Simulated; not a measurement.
Runs of the program on WC. It takes space group Cmmm (No. 65, orthorhombic). Conventional cell: a = 3.281 Å, b = 4.236 Å, c = 4.309 Å, α = 90.00°, β = 90.00°, γ = 90.00°. W (site symmetry mmm) is surrounded by 4 W at 2.68 Å and 8 C at 2.71 to 3.02 Å. Around C (site symmetry mmm) lie 4 C at 2.68 Å and 8 W at 2.71 to 3.02 Å. The cell was built by a generator and needn't be a form met in nature.

```tsv
task	level	cell	points for each segment of the path	gap on the mesh (eV)	pressure (GPa)	relaxed volume (Å³/atom)
relaxation of cell and atoms	PBEsol	relaxed	-	none	0.0	11.32
relaxation of cell and atoms	PBE+D4	relaxed	-	none	0.0	11.40
band structure	RPBE	as given	14	none	-29.5	-
relaxation of cell and atoms	BLYP	relaxed	-	none	0.0	12.81
relaxation of cell and atoms	RPBE+D4	relaxed	-	none	0.0	(a)
```

Alike in all rows: potentials or basis built-in PAW; no spin polarisation; k mesh 10 × 10 × 6; cutoff (eV) 420; smearing fermi-dirac 0.05 eV.

Q: Fill in the values left out.

A: (a) 11.27.

Caveats: the plane-wave basis is chosen anew once the cell has moved, so the energies of steps on either side of that aren't comparable (some runs); the PAW data sets come from PBE, with cores solved anew for the run's functional, which leaves a small shift of forces and pressure (some runs); the volume moved by over 15 % (some runs); the potentials were made for another functional, which shifts forces and pressure (some runs); pairwise dispersion overbinds metals, which lowers pressure and volume (some runs); the pressure on the cell as given is tens of GPa (some runs).

A k mesh can miss the band edges, and the runs leave out spin-orbit coupling on W.

A gap of «none» marks a metal or a gap under the smearing width.

Not every run made on this cell is shown here.

Wall time of the runs with 2 atoms in the input: RPBE band structure, 1.1 s; PBE+D4 cell relaxation, 23 s; RPBE+D4 cell relaxation, 28 s; BLYP cell relaxation, 28 s; PBEsol cell relaxation, 29 s. They ran on 2 threads of various AMD EPYC and Arm Neoverse processors. Launch command: `dft run input.yaml --threads 2 --pin off --max-ram 5632MiB --backend cpu --events-out ev --progress --plain --runs-dir out`. The times give a sense of scale, and aren't a controlled comparison. The hosts were shared with other jobs. The program was a development build.
